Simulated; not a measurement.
## Relaxing YPdCl₅

Method: DFT PBE, scalar-relativistic, plane waves, PAW. Cutoff 420 eV, Γ-centred k mesh, Gaussian smearing, collinear spin, first started from parallel moments.

The start puts YPdCl₅ on the sites of a reported TbIn5Rh cell (P4/mmm, No. 123), with Y in place of Tb, Pd in place of Rh, Cl in place of In, at a guessed volume.

```yaml
crystal:
  lattice:
    - [4.72730, 0.00000, 0.00000]
    - [0.00000, 4.72730, 0.00000]
    - [0.00000, 0.00000, 7.64282]
  atoms:
    - { symbol: Y, position: [0.00000, 0.00000, 0.00000] }
    - { symbol: Pd, position: [0.00000, 0.00000, 0.50000] }
    - { symbol: Cl, position: [0.50000, 0.50000, 0.00000] }
    - { symbol: Cl, position: [0.00000, 0.50000, 0.30190] }
    - { symbol: Cl, position: [0.50000, 0.00000, 0.30190] }
    - { symbol: Cl, position: [0.00000, 0.50000, 0.69810] }
    - { symbol: Cl, position: [0.50000, 0.00000, 0.69810] }
```

Cell and atoms relax at zero pressure; the relaxation can't lower the symmetry of the start. After a coarse first stage the cell is made exact in the group found at 0.06 Å.

The zero of energy is the elements' standard structures at the same level (Cl₂ as a molecule); no fitted shifts are applied.

Describe the relaxed structure.

It keeps P4/mmm (No. 123). Conventional cell: a = 4.428 Å, c = 7.585 Å. Around Y lie 12 Cl at 3.12–3.13 Å; around Pd lie 8 Cl at 2.73 Å; Cl on Wyckoff site c (1 atom of the primitive cell) is coordinated by 8 Cl at 3.12 Å and 4 Y at 3.13 Å; around Cl on Wyckoff site i (4 atoms of the primitive cell) lie 2 Pd at 2.73 Å, 2 Y at 3.12 Å and 7 Cl at 3.12–3.20 Å.

Space group P4/mmm (No. 123). a = 4.428 Å, b = 4.428 Å, c = 7.585 Å, α = 90.00°, β = 90.00°, γ = 90.00°
| atom | site | symmetry | x | y | z |
| --- | --- | --- | --- | --- | --- |
| Y | 1a | 4/mmm | 0.0000 | 0.0000 | 0.0000 |
| Pd | 1b | 4/mmm | 0.0000 | 0.0000 | 0.5000 |
| Cl | 1c | 4/mmm | 0.5000 | 0.5000 | 0.0000 |
| Cl | 4i | 2mm. | 0.0000 | 0.5000 | 0.2893 |

What are its volume, energy, gap and moment?

The volume per atom is 21.25 Å³ and the density is 4.16 g/cm³. The energy over the elements is -0.82 eV/atom and the gap on the 8×8×6 mesh is 0 eV (a metal). The net moment per atom is 0.28 μB and the largest site moment is 1.01 μB.

The final run used a 8×8×6 mesh on its 7-atom cell and 0.10 eV smearing. For metals, differences of a few meV/atom aren't resolved. Symmetry constrained the relaxation, so the result can be a saddle point.

Cost: 6 timed runs behind this took 4.8 s to 4.6 min of wall time each (median 8.4 s), on one thread of Arm Neoverse V1 (where recorded). Of these: PBE single point, 9.5 s; PBE cell relaxation (2 runs), 81 s to 4.6 min each. Launch command of the longest: `dft run input.yaml --threads 1 --pin off --max-ram 2560MiB --backend cpu --events-out ev --progress --plain --runs-dir out`. This isn't a like-for-like benchmark. Some hosts were shared with other jobs. The program was a development build.
